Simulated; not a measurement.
All numbers below come from DFT PBE, scalar-relativistic, plane waves, PAW. All cells share a 420 eV cutoff and Γ-centred k meshes spaced at most about 0.3 Å⁻¹ (about 0.25 or finer for metals, 2π included). No spin polarisation in the final relaxations.

Temperature and zero-point effects are left out.

Compare these two cells of SnS5, each relaxed at this level.

A. Space group P6/mmm (No. 191), hexagonal, a = 6.564 Å, c = 3.276 Å. Sn is surrounded by 2 Sn at 3.28 Å and 18 S at 3.67–3.79 Å; around S on a site of symmetry -6m2 lie 6 S at 2.50 Å; S on a site of symmetry mmm is surrounded by 4 S at 2.50 Å, 6 S at 3.28 Å and 4 Sn at 3.67 Å.

B. Space group P6/mmm (No. 191), hexagonal, a = 4.372 Å, c = 6.875 Å. Sn has 12 S at 3.10 Å and 2 S at 3.44 Å; around S on a site of symmetry 3m lie 3 S at 2.52 Å, 3 S at 3.01 Å and 3 Sn at 3.10 Å; S on a site of symmetry 6/mmm has 12 S at 3.01 Å and 2 Sn at 3.44 Å (long contacts).

Problem. Which is lower in energy, and by how much?

Solution. A is lower, by 105 meV/atom. A has space group P6/mmm (No. 191), 20.4 Å³/atom and no gap on its mesh; B has space group P6/mmm (No. 191), 19.0 Å³/atom and no gap. Counting S atoms around Sn (those within 1.25 times the shortest such distance or 1.15 times the sum of covalent radii; a plus sign parts nearer from farther groups; the shortest distance is added where it is long for a bond), A has Sn 18 from 3.7 Å and B has Sn 12+2 from 3.1 Å. The lower one is the more open, so pressure narrows the difference. Even the lower one lies +0.62 eV/atom against the reference forms of the elements (uncorrected), so neither is stable at this level. Both come from invented guesses. A third cell relaxed alike, in P-6m2, lies 206 meV/atom below the lower of the two.

No dispersion correction is applied, so the spacing and binding between layers, chains or molecules are poorly described (P6/mmm at 19.0 Å³/atom), and this can change margins and order among such cells. Cells relaxed within their symmetry can be saddle points.

Timing: 3 of the runs behind this (PBE cell relaxation; inputs of 6 atoms) took 24 to 59 s of wall time each, on one thread of Intel Xeon 6975P-C (Granite Rapids). Launch command: `dft run input.yaml --threads 1 --pin off --max-ram 2560MiB --backend cpu --events-out ev --progress --plain --runs-dir out`. The hosts were shared, so the times are rough. The program was a development build.
